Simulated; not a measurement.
BeS in the zincblende structure was relaxed with r2SCAN, strained in 3 ways (changes of length per length), its atoms relaxed again with r2SCAN, and run with r2SCAN. No spin polarisation and no zero-point or thermal motion.

Xy shear, engineering strain (angle) +1.5 %. Input:
```yaml
crystal:
  lattice:
    - [0.0182572967, 2.4343062304, 2.4343062304]
    - [2.4343062304, 0.0182572967, 2.4343062304]
    - [2.4525635271, 2.4525635271, 0.0]
  atoms:
    - { symbol: Be, position: [0.0007320906, 0.0007320906, -0.0007320906] }
    - { symbol: S, position: [0.2492679094, 0.2492679094, 0.2507320906] }
kpoints:
  mp_grid: { grid: [10, 10, 10] }
  band_path:
    path:
      - [0.0, 0.0, 0.0]
      - [-0.5, -0.5, 0.0]
      - [-0.375, -0.375, 0.25]
      - [-0.375, 0.0, 0.375]
      - [0.0, 0.0, 0.5]
      - [-0.5, -0.25, 0.25]
      - [-0.0375, 0.0, 0.0375]
    npoints: 1
hamiltonian:
  xc: r2scan
scf:
  occupations: { method: fixed }
  n_extra_bands: 4
output:
  forces: true
  stress: true
  eigenvalues: true
```

Main results, then levels in eV from the Fermi energy at the points of the path (names of the unstrained zone, bands numbered from 0):
```
Crystal: 2 atoms, lattice volume = 28.849 Å³
Basis set: ecut = 500 eV, 725 PW (Γ)
Symmetry: 4 space group operations
Space group: Imm2 (ITA 44)
k-points: 171 of 1000 (time reversal used)
Free energy (F): -1001.594526 eV
Fermi energy:    5.056875 eV
--- Stress (GPa, compression-positive) ---
        0.020323      -1.310389       0.000000
       -1.310389       0.020323       0.000000
        0.000000       0.000000      -0.003669
  P = ⅓ Tr σ = 0.0123 GPa (0.123 kbar)
```
```tsv
point	band_0	band_1	band_2	band_3	band_4	band_5	band_6
Γ	-14.279	-0.112	-0.059	0.000	6.077	6.126	6.279
X	-12.071	-5.194	-2.829	-2.635	3.524	5.317	13.599
U	-12.103	-4.725	-4.220	-2.187	4.881	7.815	11.266
K	-12.084	-4.718	-4.194	-2.273	4.791	7.984	11.234
L	-12.662	-5.954	-1.077	-1.041	6.038	7.048	7.134
W	-12.018	-4.418	-3.975	-3.412	6.877	8.615	9.117
(-0.037,0,0.037)	-14.234	-0.366	-0.182	-0.062	6.111	6.214	6.384
```

The r2SCAN gap is indirect, 3.52 eV (Γ to X), below the direct gap of 6.08 eV at Γ. (Strain can split the valleys, and only one was followed off the mesh: the true gap may be a little smaller.) The mean stress is close to zero (0.01 GPa).

Question: Biaxial -1.64 % in x and y, z held gives these blocks instead:
```yaml
crystal:
  lattice:
    - [0.0, 2.3943836082, 2.4343062304]
    - [2.3943836082, 0.0, 2.4343062304]
    - [2.3943836082, 2.3943836082, 0.0]
  atoms:
    - { symbol: Be, position: [0.0, 0.0, 0.0] }
    - { symbol: S, position: [0.25, 0.25, 0.25] }
```
What comes out?

Answer:
```
Crystal: 2 atoms, lattice volume = 27.912 Å³
Basis set: ecut = 500 eV, 725 PW (Γ)
Symmetry: 8 space group operations
Space group: I-4m2 (ITA 119)
k-points: 102 of 1000 (time reversal used)
Free energy (F): -1001.584845 eV
Fermi energy:    5.416366 eV
--- Stress (GPa, compression-positive) ---
        4.011483       0.000000       0.000000
        0.000000       4.011483       0.000000
        0.000000       0.000000       2.253019
  P = ⅓ Tr σ = 3.4253 GPa (34.253 kbar)
```
```tsv
point	band_0	band_1	band_2	band_3	band_4	band_5	band_6
Γ	-14.485	-0.097	0.000	0.000	6.176	6.176	6.195
X	-12.206	-5.424	-2.732	-2.732	3.576	5.405	13.933
U	-12.194	-4.914	-4.342	-2.253	4.884	8.216	11.448
K	-12.147	-4.818	-4.361	-2.397	4.723	7.982	11.403
L	-12.743	-6.144	-1.205	-1.040	6.094	7.009	7.142
W	-12.102	-4.543	-4.117	-3.553	7.003	8.708	9.389
(-0.037,0,0.037)	-14.439	-0.359	-0.133	-0.059	6.208	6.246	6.343
```
r2SCAN gives an indirect gap of 3.44 eV, from Γ to X (0, -1/2, -1/2); the least direct gap is 6.18 eV at Γ. (Strain can split the valleys, and only one was followed off the mesh: the true gap may be a little smaller.) The mean pressure at these positions is +3.43 GPa, compression counted positive.

Uniaxial -0.54 % along x, other directions held. These blocks change:
```yaml
crystal:
  lattice:
    - [0.0, 2.4343062304, 2.4343062304]
    - [2.4211609767, 0.0, 2.4343062304]
    - [2.4211609767, 2.4343062304, 0.0]
  atoms:
    - { symbol: Be, position: [0.0, 0.0, 0.0] }
    - { symbol: S, position: [0.25, 0.25, 0.25] }
```

```
Crystal: 2 atoms, lattice volume = 28.695 Å³
Basis set: ecut = 500 eV, 725 PW (Γ)
Symmetry: 8 space group operations
Space group: I-4m2 (ITA 119)
k-points: 102 of 1000 (time reversal used)
Free energy (F): -1001.595862 eV
Fermi energy:    5.080584 eV
--- Stress (GPa, compression-positive) ---
        0.893144       0.000000       0.000000
        0.000000       0.350146       0.000000
        0.000000       0.000000       0.350146
  P = ⅓ Tr σ = 0.5311 GPa (5.311 kbar)
```
```tsv
point	band_0	band_1	band_2	band_3	band_4	band_5	band_6
Γ	-14.278	-0.030	-0.030	0.000	6.207	6.214	6.214
X	-12.058	-5.197	-2.705	-2.695	3.572	5.357	13.703
U	-12.068	-4.715	-4.185	-2.237	4.840	8.055	11.315
K	-12.068	-4.715	-4.185	-2.237	4.840	8.055	11.315
L	-12.615	-5.945	-1.096	-1.045	6.030	7.061	7.115
W	-12.003	-4.407	-3.964	-3.403	6.969	8.709	9.260
(-0.037,0,0.037)	-14.233	-0.317	-0.154	-0.031	6.204	6.264	6.379
```

The r2SCAN gap is indirect, 3.53 eV (Γ to X (0, -1/2, -1/2)), below the direct gap of 6.21 eV at Γ. (Of the valleys that strain may split, one alone was solved off the mesh, so this is an upper bound.) The mean pressure at these positions is +0.53 GPa, compression counted positive.

Run times: 3 timed runs behind this (r2SCAN single point; inputs of 2 atoms) took 2.2 to 3.7 s of wall time each, on 4 threads (processor not recorded). The program was a development build.
